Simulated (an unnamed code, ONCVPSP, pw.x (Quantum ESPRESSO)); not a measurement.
## pw.x on bcc W: one setting changed

Potential: optimised norm-conserving Vanderbilt (ONCV), ONCVPSP 4.0.1.1 (patched build), PBE; core [Kr] 4d10 4f14, reference 5s2 5p6 5d4 6s2; waves: 5s+6s: rc 1.50 bohr, ncon 4, nbas 8, qcut 6.7 1/bohr, 2 projectors; 5p: rc 1.50 bohr, ncon 4, nbas 7, qcut 8 1/bohr, 3 projectors, debl 2.5 Ha; 5d: rc 2.65 bohr, ncon 3, nbas 7, qcut 5.7 1/bohr, 2 projectors, debl 1.7 Ha; local part: polynomial inside 1.20 bohr (lpopt 3, dvloc0 4 Ha); core correction: Teter function, fcfact 4, rcfact 1.75.

The reference run (k-mesh 14³, cutoffs 110/440 Ry, Fermi–Dirac 0.01 Ry, mixing_beta 0.4, conv_thr 1e-9, no spin) gives -2.71 GPa at 16.130 Å³/atom, where all-electron LAPW gives 0.30 GPa. This run, with its own iteration cap, changes tot_charge to -2, a wrong or extreme entry chosen on purpose.

```
&control
  calculation='scf', prefix='x', pseudo_dir='./', outdir='./tmp', tstress=.true., disk_io='none'
/
&system
  ibrav=0, nat=1, ntyp=1, ecutwfc=110, ecutrho=440, nbnd=15,
  occupations='smearing', smearing='fd', degauss=0.01, tot_charge=-2
/
&electrons
  conv_thr=1e-09, mixing_beta=0.4, electron_maxstep=70
/
ATOMIC_SPECIES
W 1.0 W.UPF
CELL_PARAMETERS angstrom
  -1.59168867 1.59168867 1.59168867
  1.59168867 -1.59168867 1.59168867
  1.59168867 1.59168867 -1.59168867
ATOMIC_POSITIONS crystal
W 0.0000 0.0000 0.0000
K_POINTS automatic
14 14 14 0 0 0
```

```bash
pw.x < W.scf.in > W.scf.out
```

**Question.** How does the run end?

**Answer.** It converges in 8 iterations; the free energy moves by +46.95 eV/atom and the pressure by +517.93 GPa. The cell is charged against a uniform background, so energy and pressure depend on the zero of the potential and are not those of the crystal.

```
Message from routine setup:
     using ibrav=0 with symmetry is DISCOURAGED, use correct ibrav instead
     lattice parameter (alat)  =       5.2098  a.u.
     unit-cell volume          =     108.8506 (a.u.)^3
     number of electrons       =        16.00
     number of Kohn-Sham states=           15
     kinetic-energy cutoff     =     110.0000  Ry
     charge density cutoff     =     440.0000  Ry
     scf convergence threshold =      1.0E-09
     Exchange-correlation= PBE
     number of k points=   104  Fermi-Dirac smearing, width (Ry)=  0.0100
     iteration #  1     ecut=   110.00 Ry     beta= 0.40
     total energy              =    -155.55182287 Ry
     estimated scf accuracy    <       1.01158154 Ry
     iteration #  2     ecut=   110.00 Ry     beta= 0.40
     total energy              =    -155.59568821 Ry
     estimated scf accuracy    <       0.08808416 Ry
     iteration #  3     ecut=   110.00 Ry     beta= 0.40
     total energy              =    -155.61782185 Ry
     estimated scf accuracy    <       0.00058205 Ry
     iteration #  4     ecut=   110.00 Ry     beta= 0.40
     total energy              =    -155.61788183 Ry
     estimated scf accuracy    <       0.00010759 Ry
     iteration #  5     ecut=   110.00 Ry     beta= 0.40
     total energy              =    -155.61790399 Ry
     estimated scf accuracy    <       0.00000127 Ry
     iteration #  6     ecut=   110.00 Ry     beta= 0.40
     total energy              =    -155.61790427 Ry
     estimated scf accuracy    <       0.00000003 Ry
     iteration #  7     ecut=   110.00 Ry     beta= 0.40
     total energy              =    -155.61790427 Ry
     estimated scf accuracy    <          1.4E-09 Ry
     iteration #  8     ecut=   110.00 Ry     beta= 0.40
     the Fermi energy is    24.5296 ev
!    total energy              =    -155.61790427 Ry
     estimated scf accuracy    <          1.8E-10 Ry
     smearing contrib. (-TS)   =      -0.00441873 Ry
     The total energy is F=E-TS. E is the sum of the following terms:
     one-electron contribution =      -8.51494293 Ry
     hartree contribution      =      16.81053586 Ry
     xc contribution           =     -45.33793739 Ry
     ewald contribution        =    -118.57114108 Ry
     convergence has been achieved in   8 iterations
          total   stress  (Ry/bohr**3)                   (kbar)     P=     5152.20
     Message from routine punch:
     Nothing written, as per user request (disk_io='none')
```

The run took about 21 s on one core of a shared host (Intel(R) Xeon(R) 6975P-C, 192 threads, 1512 GiB, load 70).

The version of Quantum ESPRESSO was 7.5.
